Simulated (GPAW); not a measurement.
Crystal: DyS.

```
Dy S
1.0
     0.00000    2.78029    2.78029
     2.78029    0.00000    2.78029
     2.78029    2.78029    0.00000
Dy S
1 1
Direct
  0.50000 0.50000 0.50000
  0.00000 0.00000 0.00000
```

The cell comes from a database or a generator and needn't be the stable form of this composition.

- Program: GPAW 26.7.0
- Task: relaxation of cell and atoms
- Functional: LDA
- Potentials or basis: the program's PAW data sets (release 1.2.1) made for this functional
- Cutoff: 800 eV
- Basis: pw
- k mesh: 6 × 6 × 6
- Occupations: fermi-dirac, width 0.05 eV
- Spin: collinear spin, ferromagnetic start
- Starting moments: [5.0, 0.0] μB

At the start: pressure -5.5 GPa; volume 21.49 Å³/atom.

Task: How do energy, volume and symmetry change on relaxing?

Result: Over 4 steps the energy falls by 28.2 meV/atom and the volume is 20.03 Å³/atom (-6.8 %); space group Fm-3m (No. 225, to 0.05 Å); moment 4.40 μB per cell.

The path:
```csv
step,energy change (eV),largest force (eV/Å),pressure (GPa),volume (Å³)
1,0.0000,0.0000,-5.51,42.98
2,-0.0216,0.0000,-4.44,42.31
3,-0.0563,0.0000,0.49,39.83
4,-0.0564,0.0000,-0.03,40.05
```

Final structure:
```
CELL_PARAMETERS angstrom
0.00000 2.71563 2.71563
2.71563 0.00000 2.71563
2.71563 2.71563 0.00000
ATOMIC_POSITIONS crystal
Dy 0.50000 0.50000 0.50000
S 0.00000 0.00000 0.00000
```

Caveat: one-centre terms of the f shell are cut off; the magnetic or orbital state may not be the lowest; each step starts from the last one's moments, so a moment once lost doesn't come back; the real-space grid changes only in steps as the cell moves; without U or exact exchange the f levels are misplaced, which can close gaps and shift moments and volumes.

Run time: the LDA cell relaxation behind this (2 atoms in its input) took 4.1 min of wall time on one thread of Arm Neoverse V1. The host was shared, so the time is rough.
